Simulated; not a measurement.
# CsIn$_{3}$ single point

input.yaml

```yaml
crystal:
  lattice:
    - [4.799771, 0.0, 0.0]
    - [0.0, 4.799771, 0.0]
    - [0.0, 0.0, 4.799771]
  atoms:
    - { symbol: In, position: [0.0, 0.5, 0.5] }
    - { symbol: In, position: [0.5, 0.0, 0.5] }
    - { symbol: In, position: [0.5, 0.5, 0.0] }
    - { symbol: Cs, position: [0.0, 0.0, 0.0] }
  symmetry: { tolerance: 0.0003 }
kpoints:
  mp_grid: { grid: [6, 6, 6], shift: [0, 0, 0] }
  band_path:
    path:
      - [0.0, 0.0, 0.0]
      - [0.0, 0.5, 0.0]
      - [0.5, 0.5, 0.0]
      - [0.0, 0.0, 0.0]
      - [0.5, 0.5, 0.5]
      - [0.0, 0.5, 0.0]
      - [0.5, 0.5, 0.5]
      - [0.5, 0.5, 0.0]
    npoints: 20
magnetization:
  spin_polarized: false
scf:
  occupations: { method: methfessel_paxton, width: 0.0412 }
  lower_state_search: "off"
  max_iter: 200
hamiltonian:
  pseudopotentials: { kind: paw }
  xc: pbe
basis:
  ecutwfc: 420
  fft_grid_basis: typed
output:
  forces: true
  stress: true
  eigenvalues: true
  bader: true
  populations: true
  elf: true
  write_potential: true
  volumetric_format: npy
  dos:
    e_range: [-12, 8]
    de: 0.05
    projected: { site_lists: { Cs: [Cs], In: [In] } }
  write_density: true
checkpoint:
  read: saved_state
```

Run as

```sh
dft run input.yaml --threads 1 --pin off --max-ram 2560MiB --backend cpu --events-out ev --progress --plain --runs-dir out
```

The run starts from an earlier solution of this cell. 

Parts of the output:

```
Pseudopotentials: kind: paw
Pseudopotential: In, paw, valence charge 13, recommended cutoff 420 eV (normal), In.paw
Pseudopotential: Cs, paw, valence charge 9, recommended cutoff 420 eV (normal), Cs.paw
Functional definition: PBE
  exchange = pbe_x(kappa = kappa, mu = beta*pi^2/3)
  correlation = pbe_c(beta = beta)
Crystal: 4 atoms, lattice volume = 110.576 Å³
Basis set: ecut = 420 eV, 2109 PW (Γ), exchange–correlation on 72×72×72 points (8 copies of the dense FFT grid, shifted against one another)
Bands: 29, of which v1, the nominal top of the filled ones, is band 24 counted from 1 (23 counted from 0)
Symmetry: 48 space group operations
Space group: Pm-3m (ITA 221), of the structure as read, at distance tolerance 1.4e-3 Å
k-points: 20 of 216
Initial density: read from a saved state, or passed on in memory by an earlier SCF of this step, an earlier step, the calling program or the single point that the run made first
Functional: x = pbe(κ = 0.804, μ = 0.2195), c = pbe(β = 0.0667)
Free energy (F): -22462.7088 eV
Harris-Foulkes:  -22462.7088 eV  (|F-HF|=1.16e-9)
Internal energy: -22462.7088 eV  (E = F + TS)
E sigma→0 (E₀):  -22462.7088 eV
Entropy (-TS):    0.0000 eV (-0.005 meV/atom)
Fermi energy:    10.4463 eV
--- Per-component energies (eV) ---
  E_band       = -66.8663
  E_kinetic    = 874.0844
  E_local      = -3508.0543  (includes V_loc(G=0)·N_el)
  E_nonlocal   = 1128.3284
  E_hartree    = 1393.0988
  E_xc         = -825.8709
  E_vxc        = -431.3044  (∫ρ·V_xc dr)
  E_paw        = -17522.2961  (= ΣΔE_a)
  E_vpaw       = -916.1236  (= ΣTr[D̂ρ^β])
  E_aug_tail   = 0.0000  (compensation charges beyond the density's cutoff)
  E_ewald      = -4001.9992
  E_smearing   =  0.0000  (= −TS)
--- Stress (GPa, compression-positive) ---
        8.4360       0.0000       0.0000
        0.0000       8.4360       0.0000
        0.0000       0.0000       8.4360
  P = ⅓ Tr σ = 8.4360 GPa (84.360 kbar)
```

Absolute energies hang on the potentials; compare differences alone.

Origin: a known structure type with other elements, at an estimated volume, so it need not be a known compound.

Run time, from a saved density: 28 s on 1 thread of Arm Neoverse V1, with other jobs on the host, peak memory 0.49 GiB.
